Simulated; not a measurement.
Level of theory: DFT PBE, scalar-relativistic, plane waves, PAW. All cells share a 420 eV cutoff and Γ-centred k meshes spaced about 0.3 Å⁻¹ or finer (0.25 for metals, 2π included). No spin polarisation.

These are static total energies at zero pressure.

Two relaxed structures of B3N:

1.

```cif
data_structure
_symmetry_space_group_name_H-M 'R3m:H'
_symmetry_Int_Tables_number 160
_cell_length_a 2.5505
_cell_length_b 2.5505
_cell_length_c 14.5257
_cell_angle_alpha 90.000
_cell_angle_beta 90.000
_cell_angle_gamma 120.000
_cell_volume 81.83
loop_
_atom_site_label
_atom_site_type_symbol
_atom_site_symmetry_multiplicity
_atom_site_Wyckoff_symbol
_atom_site_fract_x
_atom_site_fract_y
_atom_site_fract_z
_atom_site_occupancy
B1 B 3 a 0.00000 0.00000 0.01984 1
B2 B 3 a 0.33333 0.66667 0.28035 1
B3 B 3 a 0.33333 0.66667 0.16162 1
N1 N 3 a 0.00000 0.00000 0.12152 1
```

2.

```cif
data_structure
_symmetry_space_group_name_H-M 'P-4m2'
_symmetry_Int_Tables_number 115
_cell_length_a 2.4627
_cell_length_b 2.4627
_cell_length_c 4.4461
_cell_angle_alpha 90.000
_cell_angle_beta 90.000
_cell_angle_gamma 90.000
_cell_volume 26.97
loop_
_atom_site_label
_atom_site_type_symbol
_atom_site_symmetry_multiplicity
_atom_site_Wyckoff_symbol
_atom_site_fract_x
_atom_site_fract_y
_atom_site_fract_z
_atom_site_occupancy
B1 B 2 g 0.50000 0.00000 0.70395 1
B2 B 1 a 0.00000 0.00000 0.00000 1
N1 N 1 c 0.50000 0.50000 0.50000 1
```

Question: Which would you expect to be lower, and how large is the difference?

Answer: Cell 2 is lower, by 143 meV/atom. Cell 1 has space group R3m (No. 160), 6.8 Å³/atom and no gap on its mesh; cell 2 has space group P-4m2 (No. 115), 6.7 Å³/atom and no gap. Counting B atoms around N (those within 1.25 times the shortest such distance or 1.15 times the sum of covalent radii, 1.27 where that leaves under three), cell 1 and cell 2 both have N 4. Cell 1 and cell 2 both hold B–B nets. Both come from trial cells of a structure search.

Trial moments fell under 0.15 μB along the way in R3m and P-4m2; another start might hold them. Cell 2 has imaginary phonons (to 290i cm⁻¹), so it is a saddle point at this level. A kick in its own cell came back all the same. Other cells relaxed within their symmetry can be saddle points.

Wall times, where recorded: PBE single point (4 runs, 4 atoms), 6 to 7.2 s each on one thread; PBE cell relaxation (2 runs, 4 atoms), 33 s to 2.2 min each on one thread; PBE phonon run, 8.9 min on 3 threads. They ran on Arm Neoverse V1. Launch command of the longest: `dft run input.yaml --threads 3 --pin off --max-ram 7680MiB --backend cpu --events-out ev --progress --plain --runs-dir out`. Each time covers all that its run computed. The hosts were shared, and the program was a development build.
